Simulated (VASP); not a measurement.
# MgO: convergence, NMR shieldings

MgO, Fm-3m (no. 225), 2 atoms in the cell. PBE, GIPAW shieldings; PAW potentials Mg, O (PBE set). VASP 6.6.1.

Wanted: isotropic shielding within 1 ppm; span within 2 ppm.

POSCAR:
```
MgO
1.0
    0.0000000000      2.0970013927      2.0970013927
    2.0970013927      0.0000000000      2.0970013927
    2.0970013927      2.0970013927      0.0000000000
Mg O
1 1
Direct
    0.0000000000      0.0000000000      0.0000000000
    0.5000000000      0.5000000000      0.5000000000
```

The series start from ENCUT (eV): 600; k mesh: 8 × 8 × 8; EDIFF (eV): 1e-8; PREC: Accurate; Projectors: LREAL = F, NLSPLINE = T; LNMR_SYM_RED: yes; ALGO: Normal. Each series keeps the choices made before it, and each single choice may use up half of a tolerance.

## ENCUT (eV)

| ENCUT (eV) | Isotropic shielding, largest deviation (ppm) | Span, largest deviation (ppm) | Time (s) |
|---|---|---|---|
| 400 | 1.6 | 0.0 | 24 |
| 500 | 2.2 | 0.0 | 38 |
| 600 | 1.1 | 0.0 | 39 |
| 700 | 0.3 | 0.0 | 67 |
| 800 | 0.0 | 0.0 | 65 |
| 1000 (reference) | 0.0 | 0.0 | 80 |

Chosen: 700, the loosest value from which every tighter one stays within half of the tolerance.

## k mesh

| k mesh | Isotropic shielding, largest deviation (ppm) | Span, largest deviation (ppm) | Time (s) |
|---|---|---|---|
| 3 × 3 × 3 | 138.7 | 0.0 | 11 |
| 4 × 4 × 4 | 39.2 | 0.0 | 18 |
| 5 × 5 × 5 | 12.4 | 0.0 | 24 |
| 6 × 6 × 6 | 4.1 | 0.0 | 37 |
| 8 × 8 × 8 | 0.4 | 0.0 | 67 |
| 9 × 9 × 9 | 0.1 | 0.0 | 87 |
| 11 × 11 × 11 (reference) | 0.0 | 0.0 | 131 |

Chosen: 8 × 8 × 8.

## EDIFF (eV)

| EDIFF (eV) | Isotropic shielding, largest deviation (ppm) | Span, largest deviation (ppm) | Time (s) |
|---|---|---|---|
| 0.0001 | 2.5 | 0.0 | 41 |
| 1e-5 | 1.1 | 0.0 | 49 |
| 1e-6 | 0.2 | 0.0 | 55 |
| 1e-7 | 0.1 | 0.0 | 59 |
| 1e-8 | 0.0 | 0.0 | 67 |
| 1e-9 (reference) | 0.0 | 0.0 | 74 |

Chosen: 1e-6.

## PREC

| PREC | Isotropic shielding, largest deviation (ppm) | Span, largest deviation (ppm) | Time (s) |
|---|---|---|---|
| Accurate | 0.0 | 0.0 | 55 |
| Normal | 0.0 | 0.0 | 25 |

Chosen: Normal, the fastest of those that stay within half of the tolerance.

## Projectors

| Projectors | Isotropic shielding, largest deviation (ppm) | Span, largest deviation (ppm) | Time (s) |
|---|---|---|---|
| LREAL = F, NLSPLINE = T | 0.0 | 0.0 | 25 |
| LREAL = Auto | 0.1 | 0.0 | 32 |
| LREAL = F, NLSPLINE = F | 0.4 | 0.0 | 25 |

Chosen: LREAL = F, NLSPLINE = T; no other choice that stays within half of the tolerance saves 30 % of the time.

## LNMR_SYM_RED

| LNMR_SYM_RED | Isotropic shielding, largest deviation (ppm) | Span, largest deviation (ppm) | Time (s) |
|---|---|---|---|
| yes | 0.0 | 0.0 | 25 |
| no | 0.0 | 0.0 | 26 |

Chosen: yes.

## ALGO

| ALGO | Isotropic shielding, largest deviation (ppm) | Span, largest deviation (ppm) | Time (s) |
|---|---|---|---|
| Normal | 0.0 | 0.0 | 25 |
| Fast | 0.0 | 0.0 | 26 |
| All | 0.0 | 0.0 | 26 |

Chosen: Normal.

## All choices together

| Input | Isotropic shielding, largest deviation (ppm) | Span, largest deviation (ppm) | Time (s) |
|---|---|---|---|
| defaults but for LCHIMAG, on a 6 × 6 × 6 mesh (naive) | 2.9 | 0.0 | 5.7 |
| chosen settings | 0.5 | 0.0 | 25 |
| reference settings throughout | 0.0 | 0.0 | 182 |

The tolerance is met.

Values of the reference run: Isotropic shielding: 551.1, 202.9 ppm; Span: 0, 0 ppm.

## The input

INCAR:
```
GGA = PE
PREC = Normal
ENCUT = 700
EDIFF = 1E-6
LREAL = F
LASPH = T
ALGO = Normal
NELM = 120
LWAVE = F
LCHARG = F
LCHIMAG = T
LNMR_SYM_RED = T
NLSPLINE = T
ISMEAR = 0
SIGMA = 0.01
KPAR = 2
```

KPOINTS:
```
Automatic mesh
0
Gamma
  8 8 8
  0 0 0
```

Commands:
```
cat potpaw_PBE.64/Mg/POTCAR potpaw_PBE.64/O/POTCAR > POTCAR
mpirun -np 2 vasp_std > vasp.out
```

The chosen input took VASP 6.6.1 25 s on 2 cores (AMD EPYC 9R45 (Zen 5)), a shared host.

## An input that fails: threshold far too loose

It runs to its end, but against the unchanged starting input it is off by 3.4 ppm in the isotropic shielding, 0.0 ppm in the span.

Changes against the starting input:
```
- EDIFF = 1e-08
+ EDIFF = 0.01
```
